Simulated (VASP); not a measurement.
The system is BPd3.

```
Pd B
1.0
     3.67560    0.00000    0.00000
     0.00000    3.67560    0.00000
     0.00000    0.00000    3.67560
Pd B
3 1
Direct
  0.00000 0.50000 0.50000
  0.50000 0.00000 0.50000
  0.50000 0.50000 0.00000
  0.00000 0.00000 0.00000
```

The cell was built by a generator and needn't be a form met in nature.

```yaml
Program: VASP 6.6.1
Task: relaxation of cell and atoms
Functional: PBEsol
Potentials_or_basis: VASP PAW PBE potentials, release 64 (Pd, B)
Cutoff: 600 eV
k_mesh: 5 × 5 × 5
Occupations: gaussian, width 0.106 eV
Spin: no spin polarisation
```

At the start: pressure 7.2 GPa; volume 12.41 Å³/atom.

**Question.** How do energy, volume and symmetry change on relaxing?

**Answer.** Over 3 steps the energy falls by 8.3 meV/atom and the volume is 12.80 Å³/atom (+3.1 %); space group Pm-3m (No. 221, to 0.05 Å).

Step by step:
```
step  energy change (eV)  largest force (eV/Å)  pressure (GPa)  volume (Å³)
   1              0.0000                0.0000            7.19        49.66
   2              0.0472                0.0000           -9.46        53.77
   3             -0.0332                0.0000           -0.09        51.21
```

Final structure:
```cif
data_structure
_symmetry_space_group_name_H-M 'P 1'
_symmetry_Int_Tables_number 1
_cell_length_a 3.7134
_cell_length_b 3.7134
_cell_length_c 3.7134
_cell_angle_alpha 90.000
_cell_angle_beta 90.000
_cell_angle_gamma 90.000
_cell_volume 51.21
loop_
_atom_site_label
_atom_site_type_symbol
_atom_site_fract_x
_atom_site_fract_y
_atom_site_fract_z
_atom_site_occupancy
Pd1 Pd 0.00000 0.50000 0.50000 1
Pd2 Pd 0.50000 0.00000 0.50000 1
Pd3 Pd 0.50000 0.50000 0.00000 1
B1 B 0.00000 0.00000 0.00000 1
```

Caveat: the PAW data sets were made with another functional, which shifts forces and pressure a little.

Time and hardware: the PBEsol cell relaxation behind this (4 atoms in its input) took 20 s of wall time on one MPI rank of Intel Xeon 6975P-C (Granite Rapids). The command was `mpirun -np 1 vasp_std > vasp.out`. The host was shared with other jobs, which can slow a run.
